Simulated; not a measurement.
## Band topology of YbPd with spin–orbit coupling (computed with an electronic-structure code)

Space group Pm-3m (No. 221), 2 atoms in the cell of the first input below: a = 3.447 Å, b = 3.447 Å, c = 3.447 Å, α = 90.00°, β = 90.00°, γ = 90.00°.

The cell was built from a prototype of a structure type listed for this compound, at its measured volume, taken without relaxation (pressure 3.8 GPa with this functional, without spin–orbit coupling). Functional: PBE.

Input:

```yaml
crystal:
  lattice:
    - [3.4470001228, 0.0, 0.0]
    - [0.0, 3.4470001228, 0.0]
    - [0.0, 0.0, 3.4470001228]
  atoms:
    - { symbol: Yb, position: [0.0, 0.0, 0.0] }
    - { symbol: Pd, position: [0.5, 0.5, 0.5] }
basis:
  ecutwfc: 420
  ecutrho_ratio: 4
kpoints:
  mp_grid: { grid: [6, 6, 6] }
hamiltonian:
  xc: pbe
scf:
  occupations: { method: gaussian, width: 0.05 }
output:
  forces: true
  stress: true
  eigenvalues: true
  populations: true
  hubbard: { sites: [{ species: Yb, l: f }] }
  topological_invariants: true
magnetization:
  noncollinear: true
  spin_orbit: true
```

```bash
dft run input.yaml --threads 4 --pin off --max-ram 9216MiB --backend cpu --events-out ev --progress --plain --runs-dir out
```

Time: 24 s on 4 threads of Arm Neoverse V1 (shared host), peak memory 0.76 GiB.

Without spin–orbit coupling the gap on a 10×10×10 mesh is 0.00 eV (the bands touch or overlap there). With it, in a separate run (self-consistent on 8×8×8, bands on 16×16×16), the bands overlap in energy by 0.07 eV (an overlap on a mesh is a lower bound, as the extrema may lie between its points). The indices are those of the lowest 42 bands, and their direct separation from the next band is open.

Odd-parity bands among them at the eight time-reversal-invariant momenta (inversion centre at 0.000 0.000 0.000):

```json
{"k": "0.0 0.0 0.0", "odd bands": "26"}
{"k": "0.0 0.0 0.5", "odd bands": "32"}
{"k": "0.0 0.5 0.0", "odd bands": "32"}
{"k": "0.0 0.5 0.5", "odd bands": "26"}
{"k": "0.5 0.0 0.0", "odd bands": "32"}
{"k": "0.5 0.0 0.5", "odd bands": "26"}
{"k": "0.5 0.5 0.0", "odd bands": "26"}
{"k": "0.5 0.5 0.5", "odd bands": "28"}
```

Problem. What are the Z2 indices by the rule of Fu and Kane?

Solution. Each Kramers pair counts once, so δ = (−1)^(odd bands / 2): −, +, +, −, +, −, −, +. The product of all eight gives ν0, the products over the planes k_i = 1/2 the weak indices: (0;000). Summing the odd pairs gives Z4 = 2, a double inversion that Z2 doesn't see. The Wilson-loop planes give (0;000).

Problem. The cell is scaled in volume by 0.96 and 1.05 with the atoms carried along. Do the indices change?

Solution. No.

```
volume ratio  pressure with spin–orbit coupling (GPa)  smallest direct separation sampled (eV)            at k  separation       Z2
        0.96                                      7.2                                    0.043  0.04 0.21 0.49        open  (0;000)
        1.00                                      3.3                                    0.031  0.02 0.21 0.49        open  (0;000)
        1.05                                     -0.5                                    0.021  0.02 0.21 0.49        open  (0;000)
```

Caveats: Z2 indices don't see topology that rests on crystal symmetry, and an even number of inversions cancels; bands overlap in energy, so the bands counted are not the filled states; f levels without a Hubbard U lie too near the Fermi level and can invert bands falsely; the cell shown stands at 3.3 GPa, so it isn't this functional's equilibrium; the k-mesh was not tested; the smallest direct separation, 0.021 eV, lies at k = (0.02, 0.21, 0.49), away from the time-reversal-invariant momenta; it has to stay open for the indices to be defined, but with an inversion centre they change only where bands swap parity at a time-reversal-invariant momentum.

The zero Z2 indices conceal a band rearrangement at the zone corner. Filled Yb 5s, 5p and 4f and Pd 4s, 4p and 4d shells, with the remaining pair in an even state, would reproduce the odd-band counts at every listed momentum except (0.5, 0.5, 0.5), where they would give 32 instead of 28. That difference accounts for Z4 = 2. It probably reflects an even level with Yb 5d character dropping below an odd level of 4f or Pd 4d character; cubic symmetry at this point allows fourfold spin–orbit levels, so two Kramers pairs can exchange together.

The sampled direct separation shrinks steadily on expansion, as expected if weaker orbital overlap reduces the hybridization that keeps the bands apart. The unchanged Z2 indices don't by themselves show that Z4 survives the volume changes. YbPd is known to be a mixed-valence compound, whereas this band count corresponds to a nominally full 4f shell, so the inversion can't be carried over to the real material without a treatment of valence fluctuations.
